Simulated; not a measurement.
Theory: DFT PBE, scalar-relativistic, plane waves, PAW. Cutoff 420 eV, Γ-centred meshes of about 0.25 Å⁻¹ or finer for metals and 0.3 Å⁻¹ for insulators (2π included), Gaussian smearing. No spin polarisation.

Structures of Rb3Sr3Pb2, relaxed with PBE:

A.

```cif
data_structure
_symmetry_space_group_name_H-M 'P-62m'
_symmetry_Int_Tables_number 189
_cell_length_a 7.8223
_cell_length_b 7.8223
_cell_length_c 7.9939
_cell_angle_alpha 90.000
_cell_angle_beta 90.000
_cell_angle_gamma 120.000
_cell_volume 423.60
loop_
_atom_site_label
_atom_site_type_symbol
_atom_site_symmetry_multiplicity
_atom_site_Wyckoff_symbol
_atom_site_fract_x
_atom_site_fract_y
_atom_site_fract_z
_atom_site_occupancy
Rb1 Rb 3 g 0.44387 0.00000 0.50000 1
Sr1 Sr 3 f 0.68575 0.00000 0.00000 1
Pb1 Pb 2 e 0.00000 0.00000 0.69666 1
```

B.

```cif
data_structure
_symmetry_space_group_name_H-M 'P-62m'
_symmetry_Int_Tables_number 189
_cell_length_a 9.0727
_cell_length_b 9.0727
_cell_length_c 6.3887
_cell_angle_alpha 90.000
_cell_angle_beta 90.000
_cell_angle_gamma 120.000
_cell_volume 455.43
loop_
_atom_site_label
_atom_site_type_symbol
_atom_site_symmetry_multiplicity
_atom_site_Wyckoff_symbol
_atom_site_fract_x
_atom_site_fract_y
_atom_site_fract_z
_atom_site_occupancy
Rb1 Rb 3 g 0.40582 0.00000 0.50000 1
Sr1 Sr 3 f 0.72165 0.00000 0.00000 1
Pb1 Pb 2 c 0.33333 0.66667 0.00000 1
```

C.

```cif
data_structure
_symmetry_space_group_name_H-M 'P-6m2'
_symmetry_Int_Tables_number 187
_cell_length_a 8.1873
_cell_length_b 8.1873
_cell_length_c 6.2959
_cell_angle_alpha 90.000
_cell_angle_beta 90.000
_cell_angle_gamma 120.000
_cell_volume 365.48
loop_
_atom_site_label
_atom_site_type_symbol
_atom_site_symmetry_multiplicity
_atom_site_Wyckoff_symbol
_atom_site_fract_x
_atom_site_fract_y
_atom_site_fract_z
_atom_site_occupancy
Rb1 Rb 3 k 0.97547 0.48773 0.50000 1
Sr1 Sr 3 j 0.69102 0.84551 0.00000 1
Pb1 Pb 1 b 0.00000 0.00000 0.50000 1
Pb2 Pb 1 e 0.66667 0.33333 0.00000 1
```

With PBE the energies per atom relative to A are: B +39 meV, C +14 meV.

Problem. Does r2SCAN, as single points on these cells at 500 eV, keep the order?

Solution. Two of them come within 10 meV/atom on cells that aren't relaxed at this level, so their order isn't resolved.

| cell | group | coarse PBE screen (meV/atom, to 10) | PBE, fine mesh (meV/atom) | r2SCAN at the PBE cell (meV/atom) | r2SCAN pressure (GPa) | gap PBE (eV) | gap r2SCAN (eV) |
| --- | --- | --- | --- | --- | --- | --- | --- |
| A | P-62m | 0 | 0 | 0 | -0.3 | 0.00 | 0.00 |
| B | P-62m | 30 | 39 | 44 | -0.2 | 0.00 | 0.00 |
| C | P-6m2 | 10 | 14 | 6 | -0.5 | 0.00 | 0.00 |

Energies count from A, gaps are read on the mesh, and pressure is positive in compression.

For metals, differences of a few meV/atom aren't resolved. Spin–orbit coupling, which can matter for Pb, is left out. With atoms moved at random, A came back, yet its phonons dip to 12i cm⁻¹, so its stability is open. With atoms moved at random, B came back. C had no clear such test and can be a saddle point.

Wall time of the runs, where recorded: r2SCAN single point (3 runs, 8 atoms), 1.9 to 2.6 min each on one thread; PBE cell relaxation (3 runs, 8 atoms), 6 to 8 min each on one thread; PBE phonon run, 7.7 min on 3 threads. They ran on Arm Neoverse V2. Launch command of the longest: `dft run input.yaml --threads 1 --pin off --max-ram 2560MiB --backend cpu --events-out ev --progress --plain --runs-dir out`. Each time covers all that its run computed. The hosts were shared, and the program was a development build.
